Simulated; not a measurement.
**Single run: BeSeO$_{4}$**

Input:

```yaml
crystal:
  lattice:
    - [0.00361223, 4.61618209, -0.00205392]
    - [4.61348551, 0.00361223, -0.00089047]
    - [2.30923284, 2.31147512, -3.54299351]
  atoms:
    - { symbol: Se, position: [0.972101, 0.006439, 0.014232] }
    - { symbol: Be, position: [0.750407, 0.267285, 0.521636] }
    - { symbol: O, position: [0.345681, 0.991236, 0.756919] }
    - { symbol: O, position: [0.006577, 0.112492, 0.289527] }
    - { symbol: O, position: [0.891203, 0.241601, 0.748349] }
    - { symbol: O, position: [0.738186, 0.634035, 0.261016] }
kpoints:
  mp_grid: { grid: [5, 5, 5], shift: [0.0, 0.0, 0.5] }
magnetization:
  spin_polarized: false
scf:
  occupations: { method: cold, width: 0.005 }
hamiltonian:
  pseudopotentials: { kind: paw }
  xc: r2scan
basis:
  ecutwfc: 500
  xc_grid: 4
output:
  forces: true
  stress: true
  eigenvalues: true
```

The command:

```bash
dft run input.yaml --threads 1 --pin off --max-ram 2560MiB --backend cpu --events-out ev --progress --plain --runs-dir out
```

Origin of the cell: a known structure type with other elements, at an estimated volume, so it need not be a known compound.

Output (shortened):

```
Pseudopotentials: kind: paw
Pseudopotential: Se, paw, valence charge 16, recommended cutoff 500 eV (meta_gga), Se.paw
Pseudopotential: Be, paw, valence charge 2, recommended cutoff 500 eV (meta_gga), Be.paw
Pseudopotential: O, paw, valence charge 6, recommended cutoff 500 eV (meta_gga), O.paw
Functional definition: r2SCAN
  exchange = r2scan_x(k0 = k0, k1 = k1, a1 = a1)
  correlation = r2scan_c
Crystal: 6 atoms, lattice volume = 75.423 Å³
Basis set: ecut = 500 eV, 1909 PW (Γ), exchange–correlation on 144×144×144 points (64 copies of the dense FFT grid, shifted against one another)
Bands: 27, of which v1, the nominal top of the filled ones, is band 21 counted from 1 (20 counted from 0)
Symmetry: 1 space group operations
[… 11 lines left out …]
Initial density: superposition of atomic densities (neutral atoms: chi_scale 0, normalization atom), corrected by the library's trained network
Functional: x = r2scan, c = r2scan; τ floored in thin density (d = 2e-4 eV/Å³)
SCF iter   1: F=—  HF=-7841.803165 eV  Δρ=7.54e-3  dr2=3.08e-2  dr2_τ=6.00e-1
SCF iter   2: F=—  HF=-7841.959730 eV  S|Δr|=    0.00e0  Δρ=4.44e-3  dr2=5.03e-3  dr2_τ=1.10e-3  defer=81
SCF iter   3: F=—  HF=-7841.959655 eV  S|Δr|=    0.00e0  Δρ=1.71e-3  dr2=1.01e-3  dr2_τ=1.15e-4  defer=18
SCF iter   4: F=—  HF=-7841.959920 eV  S|Δr|=    0.00e0  Δρ=4.95e-4  dr2=1.56e-4  dr2_τ=1.73e-5  defer=18
SCF iter   5: F=—  HF=-7841.959892 eV  S|Δr|=    0.00e0  Δρ=1.81e-4  dr2=1.56e-5  dr2_τ=2.34e-6  defer=18
SCF iter   6: F=—  HF=-7841.959894 eV  S|Δr|=    0.00e0  Δρ=6.47e-5  dr2=1.19e-6  dr2_τ=1.80e-7  defer=18
SCF iter   7: F=—  HF=-7841.959897 eV  S|Δr|=    0.00e0  Δρ=2.94e-5  dr2=4.27e-7  dr2_τ=5.78e-8  defer=18
SCF iter   8: F=-7841.959897 eV  HF=-7841.959897 eV  S|Δr|=    0.00e0  Δρ=6.92e-6  dr2=1.19e-8  dr2_τ=1.74e-9
SCF 1 converged in 8 iterations: F = -7841.959897 eV  dr2 = 1.19e-8
SCF converged after 8 iterations
Stability not checked: this state was not tested for a lower state beside it, because cold or Methfessel-Paxton smearing, or corrected tetrahedra, fill the levels in a way that the test cannot read (fill_not_monotonic; […]
Free energy (F): -7841.959897 eV
Harris-Foulkes:  -7841.959897 eV  (|F-HF|=8.09e-9)
Internal energy: -7841.959897 eV  (E = F + TS)
E sigma→0 (E₀):  -7841.959897 eV
Fermi energy:    5.189191 eV
--- Per-component energies (eV) ---
  E_band       = -657.917946
  E_kinetic    = 858.628043
  E_local      = -5400.537365  (includes V_loc(G=0)·N_el)
  E_nonlocal   = -383.283857
  E_hartree    = 2374.831601
  E_xc         = -409.721342
  E_vxc        = -552.417950  (∫ρ·V_xc dr)
  E_paw        = -2640.855497  (= ΣΔE_a)
  E_vpaw       = 34.721577  (= ΣTr[D̂ρ^β])
  E_aug_tail   = 0.003957  (compensation charges beyond the density's cutoff)
  E_vtau       = 35.303255  (kinetic-family band-sum trace: ∫τ·v_τ [+ j·A + Jᵃ·Aᵃ] dr)
  E_ewald      = -2239.120875
  E_core_change = -1.904561  (= ΣΔE_core)
  E_smearing   = -0.000000  (= −TS)
  Σ components = -7841.959897   (vs F -7841.959897, Δ=0.00e0)
--- Forces (eV/Å), atoms counted from 1 ---
  atom   1  Se     0.256235    11.774845    -6.617156
  atom   2  Be    -1.765882    -2.309035     0.803501
  atom   3  O     -0.458412     2.975449     1.469312
  atom   4  O     -0.582759    -1.113316     1.178932
  atom   5  O      6.297728    -8.475699     6.575730
  atom   6  O     -3.746882    -2.852255    -3.410340
  max |Σ_I F_I| component: 2.91e-5 eV/Å
--- Stress (GPa, compression-positive) ---
       17.989475      -8.738206      15.971061
       -8.738117      30.903680     -14.018049
       15.971041     -14.018090      27.237786
  P = ⅓ Tr σ = 25.3770 GPa (253.770 kbar)
```

Caveats: the given cell is far from equilibrium, with atoms too close or a volume far off.

It ran for 39 s of wall time on 1 CPU thread(s) of a shared host, from the program's own first density.
